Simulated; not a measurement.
# Na2Ti2Sb2O: one geometry, two states

Aim: solve Na2Ti2Sb2O (a thin film with vacuum on both sides) from each of its saved states, at one geometry and mesh, and see which is lowest and how they differ.

Program: an electronic-structure code. Level of theory: DFT, PBE, with U = 3.51 eV and J = 0.95 eV on Ti d, dipole correction along c and an applied field of -0.219 V/Å, plane waves, PAW. These are calculated values, not measurements.

## (1) The system as given

Cell: a = 4.277 Å, b = 4.252 Å, c = 22.874 Å, α = 90.00°, β = 90.00°, γ = 92.36°. First neighbours, in Å: Sb1: 4 Ti at 2.69 to 3.14, 4 Na at 3.08 to 3.28; Sb2: 4 Ti at 2.79 to 3.04, 3 Na at 3.09 to 3.11; Na3: 1 O at 2.78, 3 Sb at 3.09 to 3.11; Na4: 4 Sb at 3.08 to 3.28, 1 O at 3.10; Ti5: 2 O at 2.02 to 2.23; Ti6: 1 O at 1.98; O7: 4 Ti at 1.98 to 2.33, 1 Na at 2.78.

The coordinates stand in the input below.

The states: A, Ti5 up, Ti6 up (collinear spin); B, Ti5 up, Ti6 down (collinear spin). Each run reads its own saved solution as saved_state.

## (2) State A: the run

The input, input.yaml:

```yaml
crystal:
  lattice:
    - [4.277156, 0.0, 0.0]
    - [-0.175309, 4.248377, 0.0]
    - [0.0, 0.0, 22.87380221]
  atoms:
    - { symbol: Sb, position: [0.227657, 0.25101, 0.41529421] }
    - { symbol: Sb, position: [0.193925, 0.273844, 0.58766954] }
    - { symbol: Na, position: [0.674105, 0.796503, 0.62839584] }
    - { symbol: Na, position: [0.713197, 0.752593, 0.37160416] }
    - { symbol: Ti, position: [0.686518, 0.295162, 0.50738354] }
    - { symbol: Ti, position: [0.22733, 0.808976, 0.49920275] }
    - { symbol: O, position: [0.684189, 0.770505, 0.50710743] }
kpoints:
  mp_grid: { grid: [4, 4, 1], shift: [0.5, 0.5, 0.0] }
magnetization:
  spin_polarized: true
scf:
  occupations: { method: fermi_dirac, width: 0.0138 }
  lower_state_search: "off"
  max_iter: 200
hamiltonian:
  pseudopotentials: { kind: paw }
  xc: pbe
  hubbard:
    projectors: all-electron-ortho-atomic
    sites: [{ species: Ti, l: d, u: 3.51, j: 0.95 }]
efield:
  axis: 3
  dipole_correction: true
  amplitude: -0.219
basis:
  ecutwfc: 420
  fft_grid_basis: typed
output:
  forces: true
  stress: true
  eigenvalues: true
  populations: true
  elf: true
  write_potential: true
  volumetric_format: npy
  dos:
    e_range: [-12, 8]
    de: 0.05
    projected: { site_lists: { Na: [Na], O: [O], Sb: [Sb], Ti: [Ti] } }
    method: { smearing: { sigma: 0.1, scheme: gaussian } }
  write_potential_components: true
checkpoint:
  read: saved_state
```

## (4) Run from state B

Changes to input.yaml since step 2:

```diff
@@ -10,4 +10,4 @@
     - { symbol: Na, position: [0.713197, 0.752593, 0.37160416] }
-    - { symbol: Ti, position: [0.686518, 0.295162, 0.50738354] }
-    - { symbol: Ti, position: [0.22733, 0.808976, 0.49920275] }
+    - { symbol: Ti, position: [0.686518, 0.295162, 0.50738354], spin: 1.0 }
+    - { symbol: Ti, position: [0.22733, 0.808976, 0.49920275], spin: -1.0 }
     - { symbol: O, position: [0.684189, 0.770505, 0.50710743] }
```

(Steps that only read results are left out.)

Before running it: what results should come out? Wanted: for each run, free energy; largest site moment; size of the net moment; gap; pressure; largest force.

The runs gave:

```tsv
state	free energy (meV/atom)	largest site moment (μB)	size of the net moment (μB/cell)	gap (eV)	pressure (GPa)	largest force (eV/Å)	SCF cycles
A	0.0	0.72	2.00	0.50	0.8	1.47	13
B	6.5	0.50	0.00	0.72	0.8	1.53	22
```

State A wins by 6.5 meV per atom over B. The atoms are far from rest (forces to 1.5 eV/Å), so order and character hold for this geometry alone. Every run converged, so convergence alone does not show that a state is the lowest.

Keep in mind: the exchange-correlation potential is rough where the density is thin; stress is the mean over slab and vacuum.

Run times: of two timed runs behind this (inputs of 7 atoms), the shorter took 85 s of wall time and the longer 2.8 min, on one thread (processor not recorded). The program was a development build.
